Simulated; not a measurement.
The calculation used an electronic-structure code, DFT PBE, scalar-relativistic, plane waves, PAW. Cutoff 420 eV, Γ-centred meshes of about 0.25 Å⁻¹ or finer for metals and 0.3 Å⁻¹ for insulators (2π included), Gaussian smearing. No spin polarisation.

Temperature and zero-point effects are left out.

Compare these two cells of Ta4Ge3, each relaxed at this level.

A.

```xyz
14
Lattice="7.4843 0.0000 0.0000 -3.7421 6.4816 0.0000 0.0000 0.0000 5.1861" Properties=species:S:1:pos:R:3 pbc="T T T"
Ta    2.7910    5.0102    1.2965
Ta   -0.7987    1.5594    1.2965
Ta   -1.9923    6.3936    1.2965
Ta    0.0000    4.3211    0.0000
Ta    0.0000    4.3211    2.5930
Ta    0.7987    1.5594    3.8896
Ta    1.9923    6.3936    3.8896
Ta   -2.7910    5.0102    3.8896
Ge    5.0766    3.7159    1.2965
Ge    1.7279    2.5385    1.2965
Ge    4.4219    0.2272    1.2965
Ge    3.0624    0.2272    3.8896
Ge    2.4077    3.7159    3.8896
Ge    5.7564    2.5385    3.8896
```

B.

```xyz
14
Lattice="-5.0983 5.0983 2.4361 5.0983 -5.0983 2.4361 5.0983 5.0983 -2.4361" Properties=species:S:1:pos:R:3 pbc="T T T"
Ta    0.8620    2.2086    2.4361
Ta    2.2086    0.8620    0.0000
Ta    0.8620    7.9881    0.0000
Ta    2.2086   -0.8620    2.4361
Ta    4.2363   -2.8897    2.4361
Ta    2.8897    5.9603    0.0000
Ta    2.8897    4.2363    2.4361
Ta    4.2363    2.8897    0.0000
Ge   -1.4964    3.6019    2.4361
Ge    3.6019    1.4964    2.4361
Ge    1.4964    3.6019    0.0000
Ge    6.5947    1.4964    0.0000
Ge    0.0000    0.0000    1.2181
Ge    0.0000    0.0000    3.6542
```

Task: Which would you expect to be lower, and how large is the difference?

Result: A is lower, by 8 meV/atom. A has space group P-6c2 (No. 188), 18.0 Å³/atom and no gap on its mesh; B has space group I4/mcm (No. 140), 18.1 Å³/atom and no gap. Counting Ge atoms around Ta (those within 1.25 times the shortest such distance or 1.15 times the sum of covalent radii; a slash parts the counts of unlike sites), A has Ta 5/6 and B has Ta 6. B holds Ge–Ge chains (shortest 2.44 Å); in A the shortest Ge–Ge distance is 2.93 Å, near bonding range too. Both come from trial cells of a structure search, whose lowest cell (I-43d, 17.3 Å³/atom) lies 39 meV/atom below the lower of the two.

The k mesh leaves some 4 meV/atom of noise in the energy of each metallic cell. Spin–orbit coupling, which can matter for Ta, is left out. Cells relaxed within their symmetry can be saddle points. Some structure types and database cells were kept out of the candidates from the start, so a known form may be missing.

Run times: 3 of the runs behind this (PBE cell relaxation; inputs of 14 atoms) needed 3.5 to 7.8 min of wall time each, on one thread of Intel Xeon at 2.7 GHz. Launch command: `dft run input.yaml --threads 1 --pin off --max-ram 2560MiB --backend cpu --events-out ev --progress --plain --runs-dir out`. The hosts were shared, and the program was a development build.
